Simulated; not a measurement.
Energy ranking of Y3Si2F structures

These are results of DFT PBE, scalar-relativistic, plane waves, PAW, not measurements. Settings: cutoff 420 eV, Γ-centred meshes spaced at most about 0.3 Å⁻¹, and about 0.25 Å⁻¹ or finer for metals (2π included), Gaussian smearing. No spin polarisation.

The zero of energy is the elements' standard structures at the same level (F₂ as a molecule); no fitted shifts are applied.

These are static total energies at zero pressure. Only the structures computed here compete, so a lower one can exist. Kohn–Sham gaps at this level usually fall short of measured ones.

Invented guesses were relaxed alike, and ends that match in structure were merged. ΔE counts from the first row. Coordination counts Si or Y atoms around F (for each partner element, those within 1.25 times its shortest distance or 1.15 times the sum of covalent radii, where it is the nearest in units of that sum or under 1.3; a plus sign parts groups by distance over the sum of covalent radii; the shortest distance is added where it exceeds 1.18 times the sum of covalent radii). The ends were matched against large subsets of the Crystallography Open Database and the Materials Project, so a missing match doesn't prove that a structure is unreported.

| # | reached from | type and space group | atoms | Å³/atom | coordination | ΔE (meV/atom) | gap on mesh (eV) | in databases |
| --- | --- | --- | --- | --- | --- | --- | --- | --- |
| 1 | random cell | R-3m (No. 166) | 6 | 27.7 | F 2 | 0 | 0.09 | no match |
| 2 | random cell | P4mm (No. 99) | 6 | 22.4 | F 1+4 | 342 | 0.00 | no match |
| 3 | NaSn2Pd3 type (P6mm), changed on relaxing | P6/mmm (No. 191) | 6 | 29.3 | F 6 from 3.6 Å | 605 | 0.00 | no match |
| 4 | SmB2Ru3 type (P6/mmm) | P6/mmm (No. 191) | 6 | 30.1 | F 12 from 4.2 Å | 736 | 0.20 | no match |
| 5 | random cell | P-6m2 (No. 187) | 6 | 32.5 | F 2 | 1072 | 0.00 | no match |

The lowest: Space group R-3m (No. 166), trigonal, a = 4.295 Å, c = 31.229 Å. Y on a site of symmetry -3m is surrounded by 6 Si at 3.00 Å; Y on a site of symmetry 3m has 1 F at 2.19 Å and 3 Si at 2.81 Å; around Si lie 3 Y at 2.81 Å and 3 Y at 3.00 Å; around F lie 2 Y at 2.19 Å. Its energy over the elements is −1.305 eV/atom. Whether it is stable depends on the other phases of the system, which aren't compared here. An observed structure of this formula, if there is one, may be missing.

```cif
data_structure
_symmetry_space_group_name_H-M 'R-3m:H'
_symmetry_Int_Tables_number 166
_cell_length_a 4.2950
_cell_length_b 4.2950
_cell_length_c 31.2290
_cell_angle_alpha 90.000
_cell_angle_beta 90.000
_cell_angle_gamma 120.000
_cell_volume 498.90
loop_
_atom_site_label
_atom_site_type_symbol
_atom_site_symmetry_multiplicity
_atom_site_Wyckoff_symbol
_atom_site_fract_x
_atom_site_fract_y
_atom_site_fract_z
_atom_site_occupancy
Y1 Y 3 a 0.00000 0.00000 0.00000 1
Y2 Y 6 c 0.66667 0.33333 0.76316 1
Si1 Si 6 c 0.00000 0.00000 0.72095 1
F1 F 3 b 0.66667 0.33333 0.83333 1
```

The second: Space group P4mm (No. 99), tetragonal, a = 3.597 Å, c = 10.398 Å. Y on its first site has 4 F at 2.66 Å and 4 Si at 2.89 Å; around Y on its second site lie 4 Si at 2.96 Å and 8 Y at 3.60–3.71 Å; Si has 4 Si at 2.54 Å and 4 Y at 2.89–2.96 Å; F has 1 Y at 2.29 Å and 4 Y at 2.66 Å; 1 more site not described. Counting Si or Y atoms around F, the first has F 2 and the second has F 1+4. The second holds Si–Si nets (shortest 2.54 Å); in the first the shortest Si–Si distance is 4.20 Å. Shaken at random and relaxed again, row 2 came back. Cells without such a test can be saddle points.

```
Y Si F
1.0
     3.59706    0.00000    0.00000
     0.00000    3.59706    0.00000
     0.00000    0.00000   10.39800
Y Si F
3 2 1
Cartesian
  1.7985 1.7985 5.5585
  1.7985 1.7985 10.1783
  0.0000 0.0000 2.4865
  1.7985 0.0000 7.8258
  0.0000 1.7985 7.8258
  0.0000 0.0000 4.7806
```

Some candidate types were left out of the draw beforehand, so a known form may be missing.
